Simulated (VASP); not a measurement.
## VASP 6.6.1 run: MgSe

INCAR

```
EDIFF = 1E-7
ISMEAR = -1
IBRION = -1
GGA = PE
ENCUT = 520
ISIF = 2
NELM = 98
LWAVE = .FALSE.
NBANDS = 11
LREAL = .FALSE.
PREC = Accurate
SIGMA = 0.02
NSW = 0
LCHARG = .FALSE.
LASPH = .TRUE.
```

KPOINTS

```
KPOINTS created by Atomic Simulation Environment
0
Gamma
5 5 5
0 0 0
```

POSCAR

```
Mg Se
 1.0000000000000000
     0.0000000000000000    3.0330123159000002    3.0330123159000002
     3.0330123159000002    0.0000000000000000    3.0330123159000002
     3.0330123159000002    3.0330123159000002    0.0000000000000000
 Mg  Se
   1   1
Cartesian
  0.0000000000000000  0.0000000000000000  0.0000000000000000
  1.5165061579500001  1.5165061579500001  1.5165061579500001
```

The recommended PBE PAW datasets give the neutral cell 8 valence electrons.

Command

```
mpirun -np 1 vasp_std
```

**Question.** Predict the outcome of this run.

**Answer.** It converged. Results: gap between bands v and c on the k mesh 2.39 eV; least direct gap on the k mesh 2.39 eV; pressure -1.5 GPa. Band v is the last that the valence electrons fill when counted band by band, and c is the next.

OSZICAR

```
N       E                     dE             d eps       ncg     rms          rms(c)
DAV:   1     0.252706271059E+02    0.25271E+02   -0.33670E+03   228   0.566E+02
DAV:   2    -0.586649351118E+01   -0.31137E+02   -0.29477E+02   255   0.967E+01
DAV:   3    -0.786115403299E+01   -0.19947E+01   -0.19920E+01   274   0.254E+01
DAV:   4    -0.787588232847E+01   -0.14728E-01   -0.14728E-01   244   0.265E+00
DAV:   5    -0.787601060097E+01   -0.12827E-03   -0.12827E-03   274   0.248E-01    0.293E+00
DAV:   6    -0.753466808896E+01    0.34134E+00   -0.75017E-01   235   0.298E+00    0.175E+00
DAV:   7    -0.750034025738E+01    0.34328E-01   -0.25767E-01   241   0.189E+00    0.990E-01
DAV:   8    -0.750614686054E+01   -0.58066E-02   -0.15451E-02   241   0.645E-01    0.355E-01
DAV:   9    -0.750588775184E+01    0.25911E-03   -0.53549E-04   244   0.109E-01    0.199E-01
DAV:  10    -0.750602180821E+01   -0.13406E-03   -0.65706E-04   241   0.105E-01    0.299E-02
DAV:  11    -0.750603572017E+01   -0.13912E-04   -0.68181E-05   253   0.322E-02    0.324E-02
DAV:  12    -0.750603732655E+01   -0.16064E-05   -0.12155E-05   256   0.144E-02    0.337E-03
DAV:  13    -0.750603738982E+01   -0.63265E-07   -0.21692E-07   250   0.245E-03
   1 F= -.75060374E+01 E0= -.75060374E+01  d E =-.605568E-12
```

Standard output (part)

```
POSCAR found type information on POSCAR MgSe
 POSCAR found :  2 types and       2 ions
 LDA part: xc-table for (Slater+PW92), standard interpolation
 POSCAR, INCAR and KPOINTS ok, starting setup
 WAVECAR not read
 entering main loop
```

On sound settings PBE gives a gap of 2.39 eV on its mesh and a pressure of -1.5 GPa for the intended cell.

The VASP run behind this (2 atoms in its input) took 5.2 s on one MPI rank of Intel Xeon Platinum 8488C. The host was shared with other jobs, which can slow a run.
